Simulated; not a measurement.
## Levels of theory for BeSe (h-MgO type)

All numbers come from a plane-wave code. No magnetic order and no zero-point or thermal motion; the cell was built from a prototype and may be hypothetical.

BeSe built on the h-MgO prototype (no longer in that coordination), relaxed with r2SCAN. Space group P6_3/mmc (No. 194), hexagonal; conventional cell a = 3.668 Å, c = 7.408 Å, 21.58 Å³ an atom. Be is surrounded by 3 Se at 2.12 Å; Se is surrounded by 3 Be at 2.12 Å.

```
CELL_PARAMETERS angstrom
3.66776 0.00000 0.00000
-1.83388 3.17638 0.00000
0.00000 0.00000 7.40829
ATOMIC_POSITIONS crystal
Be 0.33333 0.66667 0.25000
Be 0.66667 0.33333 0.75000
Se 0.66667 0.33333 0.25000
Se 0.33333 0.66667 0.75000
```

Relaxed lattice by functional, symmetry kept:
```json
{"functional": "PBE", "k mesh": "12×12×6", "a (Å)": "3.674", "c (Å)": "7.989", "volume (Å³/atom)": "23.35"}
{"functional": "r2SCAN", "k mesh": "12×12×4", "a (Å)": "3.668", "c (Å)": "7.408", "volume (Å³/atom)": "21.58"}
{"functional": "PBEsol", "k mesh": "12×12×4", "a (Å)": "3.679", "c (Å)": "6.531", "volume (Å³/atom)": "19.14"}
{"functional": "LDA", "k mesh": "12×12×4", "a (Å)": "3.650", "c (Å)": "6.392", "volume (Å³/atom)": "18.44"}
```

Gaps on the r2SCAN cell, each the least over its mesh and the special points:

| level | k mesh | gap (eV) | kind | edges | least direct gap (eV) |
| --- | --- | --- | --- | --- | --- |
| LDA | 12×12×4 | 3.19 | indirect | K–Γ (0.30) → L–M (0.40) | 3.45 |
| PBE | 12×12×4 | 3.36 | indirect | K–Γ (0.30) → L–M (0.40) | 3.60 |
| PBE+SOC | 12×12×4 | 3.35 | indirect | K–Γ (0.30) → L–M (0.40) | 3.59 |
| r2SCAN | 12×12×4 | 3.90 | indirect | K–Γ (0.30) → L–M (0.40) | 4.14 |
| HSE06 | 6×6×2 | 4.31 | indirect | K–Γ (0.30) → L–M (0.40) | 4.57 |
| DDH-PBE0 | 6×6×2 | 4.69 | indirect | K–Γ (0.30) → L–M (0.40) | 4.94 |
| PBE0 | 6×6×2 | 5.01 | indirect | K–Γ (0.30) → L–M (0.40) | 5.27 |
| G0W0@PBE (257 empty bands, 120 eV, 6×6×2) | 6×6×2 | 4.66 | – | (1/6, 1/3, 0) → L (mesh) | – |
| G0W0@PBE (639 empty bands, 220 eV, 6×6×2) | 6×6×2 | 4.78 | – | (1/6, 1/3, 0) → L (mesh) | – |

PBE: smearing of 0.02 eV; the others have fixed occupations.
Wave cutoffs: 420 eV, 500 eV (r2SCAN).
Points off the special ones are mesh points or PBE's searched band edges, reused at the other levels.
The G0W0 gap is PBE's gap over the path plus the quasiparticle shift read on the mesh. No extrapolation in bands, cutoff or mesh was made for G0W0.

HSE06 gives an indirect gap of 4.31 eV, from K–Γ (0.30 of the way from K) to L–M (0.40 of the way from L); the least direct gap is 4.57 eV at L–M (0.50 of the way from L). Spin-orbit coupling changes the PBE gap by 0.00 eV, to 3.35 eV.

Taking G0W0@PBE (639 empty bands, 220 eV, 6×6×2), 4.78 eV, as the yardstick (a computed one, not at the basis limit), DDH-PBE0 comes nearest, -0.09 eV off, at about 19 times r2SCAN's cost; G0W0 itself took about 90 times r2SCAN's cost. The others: PBE0 +0.23, HSE06 -0.47, r2SCAN -0.88, PBE -1.42, LDA -1.59 eV. The yardstick's own error is a tenth of an eV or more. r2SCAN covers 57 % of the step from PBE to HSE06, while HSE06 needs about 12 times r2SCAN's cost (on a coarser mesh). For gaps to 0.1 eV, spin-orbit coupling (up to 0.01 eV here) can be left out. All these functionals give a gap of the same kind, indirect.

On the PBEsol cell (a = 3.679 Å, c = 6.531 Å), with PBEsol: 2 optical levels at Γ are imaginary (260i, 190i cm⁻¹, printed negative): the cell isn't a minimum and would distort. By the program's warning the force constants, and with them frequencies and ε⁰, aren't converged on this mesh. The clamped-ion dielectric constant comes out as 5.92 along x and y, 6.59 along z. Born charges, averaged over directions: Be +1.85, Se -1.85 e.

Only the levels marked +SOC include spin-orbit coupling.

The meshes of the hybrids are coarse, so their gaps aren't converged to the digits shown.

Timing: 15 timed runs behind this took 10 s to 25 min of wall time each (median 2 min), on 2 threads (processor not recorded). Of these: LDA single point, 10 s; r2SCAN single point, 35 s; PBEsol relaxation, 53 s; r2SCAN relaxation, 1.8 min; PBE relaxation, 3.6 min; HSE06 single point, 6.8 min. Each time covers all that its run computed. The program was a development build.
